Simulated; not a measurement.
Cd2SO, ordered on the zincblende lattice (P-4m2) with 4 atoms a cell, relaxed with r2SCAN: 11 runs in a PAW code, each a construction of maximally localised Wannier functions. It is tetragonal, P-4m2 (No. 115); conventional cell a = 3.919 Å, c = 5.288 Å, 20.30 Å³ an atom. O is surrounded by 4 Cd at 2.23 Å; Cd is surrounded by 2 O at 2.23 Å and 2 S at 2.51 Å; S is surrounded by 4 Cd at 2.51 Å. Note: simulated data, non-magnetic, for a generated structure that need not be the stable one.

```xyz
4
Lattice="3.9190 0.0000 0.0000 0.0000 3.9190 0.0000 0.0000 0.0000 5.2880" Properties=species:S:1:pos:R:3 pbc="T T T"
O     0.0000    0.0000    0.0000
Cd    0.0000    1.9595    4.2138
S     1.9595    1.9595    2.6440
Cd    1.9595    0.0000    1.0743
```

Windows count from the top of the filled bands, or the Fermi level where a functional gives no gap; a dash means that no such window was set (without an outer window there is no disentanglement). Rows marked drawn have settings drawn at random (some not listed).

| functional | SCF mesh | trial orbitals | functions | mesh | window (eV) | frozen (eV) | settings | Ω total (Å²) | Ω invariant (Å²) | largest spread (Å²) | least projectability | interpolation miss of the model's filled bands (eV, to the nearest computed level) |
| --- | --- | --- | --- | --- | --- | --- | --- | --- | --- | --- | --- | --- |
| PBE | 6×6×4 | O s, O p, S s, S p | 8 | 4×4×4 | – | – | chosen | 13.96 | 13.32 | 2.06 | 0.68 | 0.270 |
| PBE | 6×6×4 | O s, O p, S s, S p | 8 | 4×4×2 | – | – | chosen | 13.20 | 12.53 | 1.93 | 0.70 | 0.380 |
| PBE | 6×6×4 | O s, O p, S s, S p | 8 | 6×6×4 | – | – | chosen | 14.66 | 14.03 | 2.16 | 0.67 | 0.213 |
| PBE | 6×6×4 | O p, S p | 6 | 4×4×4 | – | – | chosen | 13.70 | 13.38 | 2.76 | 0.67 | 0.279 |
| PBE | 6×6×4 | Cd d, O p, S p | 16 | 4×4×4 | – | – | chosen | 16.28 | 15.65 | 2.29 | 0.73 | 0.274 |
| PBE | 6×6×4 | Cd d | 10 | 4×4×4 | – | – | drawn | 9.59 | 9.44 | 1.25 | 0.81 | 0.021 |
| r2SCAN | 6×6×4 | O s, O p, S s, S p | 8 | 4×4×4 | – | – | chosen | 13.44 | 12.81 | 2.00 | 0.72 | 0.226 |
| r2SCAN | 6×6×4 | O p, S p | 6 | 4×4×4 | – | – | chosen | 13.16 | 12.90 | 2.67 | 0.72 | 0.234 |
| HSE06 | 4×4×4 | O s, O p, S s, S p | 8 | 4×4×4 | – | – | chosen | 12.77 | 12.16 | 1.91 | 0.73 | – |
| HSE06 | 4×4×4 | O p, S p | 6 | 4×4×4 | – | – | chosen | 12.44 | 12.21 | 2.53 | 0.76 | – |
| PBE | 6×6×4 | O p, S p (loose tolerance) | 6 | 4×4×4 | – | – | drawn | 13.70 | 13.38 | 2.76 | 0.67 | 0.279 |

For O s, O p, S s, S p with PBE the spread goes 13.20 Å² (4×4×2), 13.96 Å² (4×4×4), 14.66 Å² (6×6×4).

Spin-orbit coupling is left out.

Timing: 11 timed runs behind this (inputs of 4 atoms) needed 4.6 to 85 s of wall time each (median 5.4 s), on 4 threads of Arm Neoverse V2. Launch command: `dft run input.yaml --threads 4 --pin off --max-ram 3686MiB --backend cpu --events-out ev --progress --plain --runs-dir out`. The hosts were shared with other jobs. The program was a development build.
